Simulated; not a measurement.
**Structure relaxation of NaTe**

The calculation used DFT PBE, scalar-relativistic, plane waves, PAW. Cutoff 420 eV, Γ-centred k mesh, Gaussian smearing, no spin polarisation in the final step.

NaTe was placed on the NaTl (B32) structure type (Fd-3m, No. 227), with Te in place of Tl, at a guessed volume.

```
CELL_PARAMETERS angstrom
0.00000 3.86258 3.86258
3.86258 0.00000 3.86258
3.86258 3.86258 0.00000
ATOMIC_POSITIONS crystal
Na 0.50000 0.50000 0.50000
Na 0.75000 0.75000 0.75000
Te 0.00000 0.00000 0.00000
Te 0.25000 0.25000 0.25000
```

Cell and atoms relax at zero pressure; the relaxation can't lower the symmetry of the start.

Formation energies are uncorrected and refer to the elements' standard structures at the same level.

Task: Which crystal results?

Result: It keeps Fd-3m (No. 227). The result has the NaTl (B32) structure. Conventional cell: a = 7.842 Å. Na has 4 Na at 3.40 Å, 4 Te at 3.40 Å and 6 Te at 3.92 Å; Te has 4 Na at 3.40 Å, 4 Te at 3.40 Å and 6 Na at 3.92 Å.

```cif
data_structure
_symmetry_space_group_name_H-M 'Fd-3m:1'
_symmetry_Int_Tables_number 227
_cell_length_a 7.8416
_cell_length_b 7.8416
_cell_length_c 7.8416
_cell_angle_alpha 90.000
_cell_angle_beta 90.000
_cell_angle_gamma 90.000
_cell_volume 482.19
loop_
_atom_site_label
_atom_site_type_symbol
_atom_site_symmetry_multiplicity
_atom_site_Wyckoff_symbol
_atom_site_fract_x
_atom_site_fract_y
_atom_site_fract_z
_atom_site_occupancy
Na1 Na 8 b 0.00000 0.00000 0.50000 1
Te1 Te 8 a 0.50000 0.00000 0.50000 1
```

Task: What are its volume, energy, density and gap?

Result: The volume per atom is 30.14 Å³ and the density is 4.15 g/cm³. The energy over the elements is -0.30 eV/atom. The gap on the 10×10×10 mesh is 0 eV (a metal).

The final run used a 10×10×10 mesh on its 4-atom cell and 0.10 eV smearing. The k mesh leaves about 4 meV/atom of noise in metals. Spin–orbit coupling is left out. Symmetry constrained the relaxation, so the result can be a saddle point. The steps took about 50 core-seconds in all.

Cost: 2 runs of about 0.8 core-minutes in all, on Arm Neoverse V1 (shared hosts).